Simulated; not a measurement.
GaN, NiAs type, relaxed with r2SCAN. The symmetry is P6_3/mmc (No. 194, hexagonal); a = 2.967 Å, c = 5.033 Å in the conventional setting, 9.59 Å³ an atom. Ga has 6 N at 2.13 Å and 2 Ga at 2.52 Å; N has 6 Ga at 2.13 Å.

```
CELL_PARAMETERS angstrom
2.96720 0.00000 0.00000
-1.48360 2.56967 0.00000
0.00000 0.00000 5.03293
ATOMIC_POSITIONS crystal
Ga 0.00000 0.00000 0.00000
Ga 0.00000 0.00000 0.50000
N 0.33333 0.66667 0.25000
N 0.66667 0.33333 0.75000
```

3 runs of a plane-wave code on this cell differ in the functional (and in the settings that go with it). Levels are in eV from each run's valence top; v1 is the last filled band, c1 the first empty one.

Run A, mean stress 0.0 GPa (compression positive):
```tsv
point	v5	v3	v1	c1	c2	c3
Γ	-0.94	-0.56	-0.13	2.13	5.19	10.19
M	-6.29	-2.95	-0.27	4.18	5.62	5.78
K	-5.02	-4.00	-3.44	1.90	8.32	9.91
A	-5.29	-0.31	-0.31	4.91	4.91	10.07
```

Run B, mean stress -4.0 GPa (compression positive):
```tsv
point	v5	v3	v1	c1	c2	c3
Γ	-0.92	-0.61	-0.22	10.69	13.57	20.47
M	-7.86	-3.71	-0.40	12.75	14.06	14.28
K	-6.16	-5.20	-4.16	10.42	18.44	19.24
A	-6.34	-0.40	-0.40	13.71	13.71	19.54
```

Run C, mean stress +3.5 GPa (compression positive):
```tsv
point	v5	v3	v1	c1	c2	c3
Γ	-0.93	-0.57	-0.13	2.51	5.49	10.56
M	-6.41	-3.01	-0.27	4.60	5.90	6.15
K	-5.09	-4.12	-3.51	2.24	8.76	10.19
A	-5.39	-0.32	-0.32	5.30	5.30	10.36
```

Question: Match the runs to r2SCAN, DDH-PBE0, Hartree-Fock.

Answer: A is r2SCAN, B is Hartree-Fock, C is DDH-PBE0. In order of the gap: r2SCAN 1.90, DDH-PBE0 2.24, Hartree-Fock 10.42 eV. The stress vanishes for r2SCAN, which relaxed the cell.

All values are calculated for a non-magnetic cell, which may be hypothetical.

The program warns that its thresholds are loose for a hybrid's stress.

The meshes of the hybrids are coarse, so their gaps aren't converged to the digits shown.

Cost: 7 timed runs behind this (inputs of 4 atoms) needed 1.2 to 43 s of wall time each (median 6.4 s), on 2 threads (processor not recorded). Of these: PBE band structure, 1.2 s; r2SCAN single point, 1.9 s; r2SCAN relaxation, 5.9 s; PBE relaxation, 6.4 s. Each time covers all that its run computed. The program was a development build.
